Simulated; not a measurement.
Method: DFT PBE, scalar-relativistic, plane waves, PAW. Settings: cutoff 420 eV, Γ-centred meshes spaced at most about 0.3 Å⁻¹, and about 0.25 Å⁻¹ or finer for metals (2π included), Gaussian smearing. No spin polarisation.

Temperature and zero-point effects are left out.

**Question.** Order these relaxed structures of Tl₃B₂As₃ by energy, lowest first, with the energy over the lowest of them.
1. Space group P31m (No. 157), trigonal, a = 6.227 Å, c = 5.930 Å. Tl on a site of symmetry 3 is surrounded by 2 B at 2.93–3.00 Å, 3 As at 3.45 Å, 6 Tl at 3.60–3.79 Å and 3 As at 3.74 Å; Tl on a site of symmetry 3m is surrounded by 3 As at 2.91 Å and 6 Tl at 3.79 Å; B is surrounded by 3 As at 2.04 Å and 2 Tl at 2.93–3.00 Å; As is surrounded by 2 B at 2.04 Å, 1 Tl at 2.91 Å, 2 Tl at 3.45 Å, 4 As at 3.52 Å, 2 Tl at 3.74 Å and 2 As at 3.75 Å.
2. Space group P6mm (No. 183), hexagonal, a = 6.565 Å, c = 5.904 Å. Tl on a site of symmetry 3m is surrounded by 1 B at 2.51 Å, 3 As at 3.17 Å, 1 B at 3.39 Å, 3 Tl at 3.79 Å and 3 As at 3.86 Å; Tl on a site of symmetry 6mm has 6 As at 3.30 Å and 6 B at 3.83 Å; B is surrounded by 3 As at 2.08 Å, 1 Tl at 2.51 Å, 1 Tl at 3.39 Å, 3 B at 3.79 Å and 3 Tl at 3.83 Å; As is surrounded by 2 B at 2.08 Å, 4 Tl at 3.17–3.30 Å and 4 As at 3.28 Å.
3. Space group R32 (No. 155), trigonal, a = 8.377 Å, c = 11.459 Å. Tl has 2 B at 3.02 Å and 4 As at 3.11–3.19 Å; around B lie 1 B at 1.73 Å, 3 As at 2.11 Å and 3 Tl at 3.02 Å; As has 2 B at 2.11 Å and 4 Tl at 3.11–3.19 Å.

**Answer.** 1 (0 meV/atom), 2 (213 meV/atom), 3 (233 meV/atom). Cell 3 holds B–B pairs (shortest 1.73 Å) (bonds between like non-metal atoms; other contacts aren't counted). Origin: cell 1, invented, then shaken at random and relaxed again; cell 2 and cell 3, invented. Even the lowest of the cells shown lies +0.26 eV/atom against the elements.

For metals, differences of a few meV/atom aren't resolved. These runs have no spin–orbit coupling, which can matter for Tl. Cells relaxed within their symmetry can be saddle points. Some candidate types were left out of the draw beforehand, so a known form may be missing.
